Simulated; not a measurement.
An input:

```yaml
crystal:
  lattice:
    - [3.4193510661, 0.0, 0.0]
    - [-1.709675533, 2.9612448877, 0.0]
    - [0.0, 0.0, 5.6100760806]
  atoms:
    - { symbol: Yb, position: [0.3333333333, 0.6666666667, 0.25] }
    - { symbol: Yb, position: [0.6666666667, 0.3333333333, 0.75] }
hamiltonian:
  xc: pbesol
  pseudopotentials:
    kind: paw
    paw:
      Yb: "pseudopotentials/Yb.paw"
basis:
  ecutwfc: 420
  fft_grid_basis: typed
kpoints:
  mp_grid: { grid: [12, 12, 6], shift: [0, 0, 0] }
magnetization:
  spin_polarized: false
scf:
  occupations: { method: fermi_dirac, width: 0.1 }
  lower_state_search: "off"
output:
  stress: true
  write_density: true
  write_potential: true
  elf: true
  volumetric_format: npy
```

and its output:

```
Warning: the record states the generating functional pbe (its physics header spells it `PBE`), which answers neither for hamiltonian.xc's functional nor for the pbesol family's — results may be inconsistent (PPs are generated against a specific XC)
band count auto-derived: 30 (N_el = 48.0; filled up to band 24; 29 by the electrons, moments and atoms)
Engine: dft, aarch64-unknown-linux-gnu
Pseudopotentials: kind: paw
Pseudopotential: Yb, paw, valence charge 24, recommended cutoff 420 eV (normal) 
Functional definition: PBEsol
  exchange = pbesol_x
  correlation = pbesol_c
Crystal: 2 atoms, lattice volume = 56.805 Å³
Basis set: ecut = 420 eV, 1099 PW (Γ)
Bands: 30, of which v1, the nominal top of the filled ones, is band 24 counted from 1 (23 counted from 0)
Symmetry: 24 space group operations
Space group: P63/mmc (ITA 194), of the structure as read, at distance tolerance 3.8e-5 Å
k-points: 76 of 864
Non-local potential: Yb, projectors of the file, l = 0: 3, l = 1: 2, l = 2: 2, l = 3: 3
PAW form: soft (Blöchl's): semilocal exchange-correlation on the pseudo side does not see the compensation charge
PAW frozen core: Yb, regenerated for the run's functional, and the local potential with it (the file was generated under x = pbe(κ = 0.804, μ = 0.2195149727645171), c = pbe(β = 0.06672455060314922))
PAW one-centre angular grid: Yb, 590 points (default); XC on 64 Gauss nodes
Initial density: superposition of atomic densities (neutral atoms: chi_scale 0, normalization atom), corrected by the library's trained network
Initial wavefunctions: pseudopotential atomic-orbital guess
Functional: x = pbesol(κ = 0.804, μ = 0.12345679012345678), c = pbesol(β = 0.046)
SCF iter   1: F=—  HF=-27353.017278 eV  |F-HF|=—  |Δ(HF+E_count)|=         —  Δρ=7.34e-3  dr2=2.74e-2  ethr=1.77e-3  ⟨swp⟩=5.4  Hψ=9031  notcnv=0
SCF iter   2: F=—  HF=-27353.010089 eV  |F-HF|=—  |Δ(HF+E_count)|=   7.19e-3  Δρ=3.84e-3  dr2=8.01e-3  ethr=5.70e-5  ⟨swp⟩=2.0  Hψ=4564  notcnv=0
SCF iter   3: F=—  HF=-27353.009081 eV  |F-HF|=—  |Δ(HF+E_count)|=   1.01e-3  Δρ=3.11e-4  dr2=9.02e-5  ethr=1.67e-5  ⟨swp⟩=1.1  Hψ=2382  notcnv=0  defer=1
SCF iter   4: F=—  HF=-27353.009132 eV  |F-HF|=—  |Δ(HF+E_count)|=   5.06e-5  Δρ=2.31e-4  dr2=4.82e-5  ethr=1.88e-7  ⟨swp⟩=2.1  Hψ=4108  notcnv=0  defer=1
SCF iter   5: F=—  HF=-27353.009105 eV  |F-HF|=—  |Δ(HF+E_count)|=   2.66e-5  Δρ=3.55e-4  dr2=7.23e-5  ethr=1.00e-7  ⟨swp⟩=2.1  Hψ=4143  notcnv=0  defer=1
SCF iter   6: F=—  HF=-27353.009103 eV  |F-HF|=—  |Δ(HF+E_count)|=   1.84e-6  Δρ=1.54e-4  dr2=1.33e-5  ethr=1.00e-7  ⟨swp⟩=1.0  Hψ=2279  notcnv=0  defer=1
SCF iter   7: F=—  HF=-27353.009101 eV  |F-HF|=—  |Δ(HF+E_count)|=   2.24e-6  Δρ=2.41e-5  dr2=1.71e-7  ethr=2.77e-8  ⟨swp⟩=2.3  Hψ=4133  notcnv=0  defer=1
SCF iter   8: F=—  HF=-27353.009100 eV  |F-HF|=—  |Δ(HF+E_count)|=   7.08e-7  Δρ=2.07e-5  dr2=2.43e-7  ethr=2.08e-10  ⟨swp⟩=12.9  Hψ=24613  notcnv=0
SCF iter   9: F=-27353.009100 eV  HF=-27353.009100 eV  |F-HF|=4.57e-9  |Δ(HF+E_count)|=   1.22e-8  Δρ=2.53e-6  dr2=3.64e-9  ethr=2.08e-10  ⟨swp⟩=8.7  Hψ=17517  notcnv=0
SCF 1 converged in 9 iterations: F = -27353.009100 eV  dr2 = 3.64e-9
SCF converged after 9 iterations
Free energy (F): -27353.009100 eV
Harris-Foulkes:  -27353.009100 eV  (|F-HF|=4.57e-9)
Internal energy: -27352.842026 eV  (E = F + TS)
E sigma→0 (E₀):  -27352.925563 eV
Entropy (-TS):   -0.167075 eV (-83.537 meV/atom)
Fermi energy:    13.673707 eV
--- Per-component energies (eV) ---
  E_band       = 142.098616
  E_kinetic    = 721.053580
  E_local      = -11546.313789  (includes V_loc(G=0)·N_el)
  E_nonlocal   = 1093.356960
  E_hartree    = 5021.446829
  E_xc         = -328.430000
  E_vxc        = -411.215310  (∫ρ·V_xc dr)
  E_paw        = -14464.869972  (= ΣΔE_a)
  E_vpaw       = 242.327932  (= ΣTr[D̂ρ^β])
  E_aug_tail   = 0.000005  (compensation charges beyond the density's cutoff)
  E_ewald      = -7851.344027
  E_core_change = 2.258388  (= ΣΔE_core)
  E_smearing   = -0.167075  (= −TS)
  E_closure    = -0.000000  (closes the sum)
  Σ components = -27353.009100   (vs F -27353.009100, Δ=0.00e0)
--- Stress (GPa, compression-positive) ---
        3.358634       0.000000       0.000000
        0.000000       3.358634       0.000000
        0.000000       0.000000       3.431976
  P = ⅓ Tr σ = 3.3831 GPa (33.831 kbar)
--- Band table (eV; the first three rows and the last of 76) ---
  k-point 0: bands = ["-37.8430", "-37.7951", "-10.5497", "-9.9217", "-9.9217", "-9.8290", "-9.8290", "-9.8268", "8.0619", "11.5628", "12.9925", "13.0213", "13.0388", "13.1079", "13.1181", "13.1181", "13.1450", "13.1450", "13.1543", "13.1543", "13.2207", "13.2207", "13.2497", "13.2549", "14.7681", "16.6909", "16.7368", "16.7368", "17.4727", "17.4727"]
  k-point 1: bands = ["-37.8398", "-37.7983", "-10.5045", "-9.9155", "-9.9155", "-9.8788", "-9.8352", "-9.8352", "8.2692", "11.3238", "12.9844", "13.0092", "13.0340", "13.1061", "13.1061", "13.1097", "13.1390", "13.1390", "13.1665", "13.1665", "13.2323", "13.2323", "13.2500", "13.2545", "14.7646", "16.4764", "16.6607", "16.6607", "17.3138", "17.3138"]
  k-point 2: bands = ["-37.8310", "-37.8071", "-10.3788", "-10.0180", "-9.8987", "-9.8987", "-9.8523", "-9.8523", "8.8552", "10.6317", "12.9728", "12.9735", "13.0578", "13.0974", "13.0974", "13.1021", "13.1156", "13.1156", "13.2010", "13.2010", "13.2416", "13.2416", "13.2510", "13.2536", "14.9265", "15.9506", "16.6004", "16.6004", "16.9861", "16.9861"]
  k-point 75: bands = ["-37.7818", "-37.7818", "-10.4072", "-10.4072", "-10.2679", "-10.2679", "-9.9582", "-9.9582", "12.9113", "12.9113", "13.0094", "13.0094", "13.0840", "13.0840", "13.1042", "13.1042", "13.1255", "13.1255", "13.1559", "13.1559", "13.2044", "13.2044", "13.9101", "13.9101", "13.9205", "13.9205", "14.7764", "14.7764", "17.8222", "17.8222"]
```

Time and hardware: the PBEsol equation of state behind this (2 atoms in its input) needed 6.1 s on 2 threads of Arm Neoverse V1. The host was shared with other jobs. The program was a development build.
